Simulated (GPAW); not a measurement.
AlCl in GPAW: the effect of strain

The system is AlCl.

```
Al Cl
1.0
     0.00000    2.84863    2.87712
     2.84863    0.00000    2.87712
     2.84863    2.84863    0.00000
Al Cl
1 1
Direct
  0.50000 0.50000 0.50000
  0.00000 0.00000 0.00000
```

The cell was built by a generator and needn't be a form met in nature.

The cell isn't the ideal one: strain = 0.01.

Alike in all runs:

```yaml
Program: GPAW 26.7.0
Task: relaxation of the atoms
Functional: PBE
Potentials_or_basis: GPAW PAW data sets (gpaw-data 1.2.1)
Cutoff: 600 eV
Basis: pw
k_mesh: 8 × 8 × 8
Occupations: fermi-dirac, width 0.05 eV
Spin: no spin polarisation
Maxiter: 150
Optimizer: BFGS
Fmax: 0.02 eV/Å
Max_steps: 60
Convergence: density=1e-05 forces=0.0001
```

Each run relaxes the cell or the atoms first.

```tsv
strain	gap on the mesh (eV)
0.01	0.47
-0.04	0.68
-0.01	0.60
0.04	?
0	0.53
```

Q: What does the run with strain 0.04 give?

A: gap on the mesh 0.30 eV.

Worked out: A parabola through the other rows of the gap on the mesh, of slope -12.1 eV per unit of strain there, extrapolates to 0.17 eV, against the run's 0.30.

Caveats: the density grid can change from cell to cell, which puts small steps into energies and stress; the relaxation stopped at its first step, so nothing moved; the real-space grid changes only in steps as the cell moves.

A k mesh can miss the band edges.

Time and hardware: 5 timed runs behind this (PBE relaxation; inputs of 2 atoms) took 7.9 to 24 s of wall time each (median 18 s), on one thread of various AMD EPYC and Arm Neoverse processors. The hosts were shared with other jobs, which can slow a run.
